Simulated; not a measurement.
Theory: DFT PBE, scalar-relativistic, plane waves, PAW. Settings: cutoff 420 eV, Γ-centred meshes spaced at most about 0.3 Å⁻¹, and about 0.25 Å⁻¹ or finer for metals (2π included), Gaussian smearing. No spin polarisation.

Temperature and zero-point effects are left out.

Question: Order these relaxed structures of Y₂F by energy, lowest first, with the energy over the lowest of them.
1.

```xyz
6
Lattice="5.3085 0.0000 0.0000 0.0000 5.3085 0.0000 0.0000 0.0000 5.3085" Properties=species:S:1:pos:R:3 pbc="T T T"
Y     3.9814    1.3271    1.3271
Y     3.9814    3.9814    3.9814
Y     1.3271    3.9814    1.3271
Y     1.3271    1.3271    3.9814
F     0.0000    0.0000    0.0000
F     2.6543    2.6543    2.6543
```

2.

```xyz
3
Lattice="1.8250 1.0537 5.8048 -1.8250 1.0537 5.8048 0.0000 -2.1073 5.8048" Properties=species:S:1:pos:R:3 pbc="T T T"
Y     0.0000    0.0000   13.0828
Y     0.0000    0.0000    4.3317
F     0.0000    0.0000    0.0000
```

3.

```xyz
6
Lattice="5.6696 0.0000 0.0000 0.0000 6.4692 0.0000 0.0000 0.0000 3.6498" Properties=species:S:1:pos:R:3 pbc="T T T"
Y     4.3100    1.0189    1.8249
Y     1.3596    5.4503    1.8249
Y     1.4752    2.2157    0.0000
Y     4.1944    4.2535    0.0000
F     0.0000    3.2346    1.8249
F     2.8348    0.0000    0.0000
```

4.

```xyz
6
Lattice="3.7028 0.0000 0.0000 -1.8514 3.2067 0.0000 0.0000 0.0000 12.2008" Properties=species:S:1:pos:R:3 pbc="T T T"
Y     0.0000    2.1378    1.8350
Y     1.8514    1.0689   10.3658
Y     1.8514    1.0689    4.7170
Y     0.0000    2.1378    7.4838
F     1.8514    1.0689    0.7032
F     0.0000    2.1378   11.4976
```

Answer: 1 (0 meV/atom), 4 (60 meV/atom), 3 (139 meV/atom), 2 (216 meV/atom). Forms: cell 1 cuprite type, Pn-3m; cell 4 P-3m1; cell 3 anti-CaCl2 type, Pnnm; cell 2 anti-cadmium chloride type, R-3m. Counting F atoms around Y (those within 1.25 times the shortest such distance or 1.15 times the sum of covalent radii, 1.27 where that leaves under three; the shortest distance is added where it exceeds 1.18 times the sum of covalent radii; a slash parts the counts of unlike sites): cell 1 has Y 2; cell 4 has Y 1 from 4.0 Å/4; cell 3 has Y 3; cell 2 has Y 3. All come from invented guesses.

In R-3m an odd number of electrons in the primitive cell allows no gap without spin; a larger cell or a magnetic state could open one. A magnetic state wasn't ruled out in cells without spin, among them R-3m. Cells relaxed within their symmetry can be saddle points. Some candidate types were left out of the draw beforehand, so a known form may be missing.
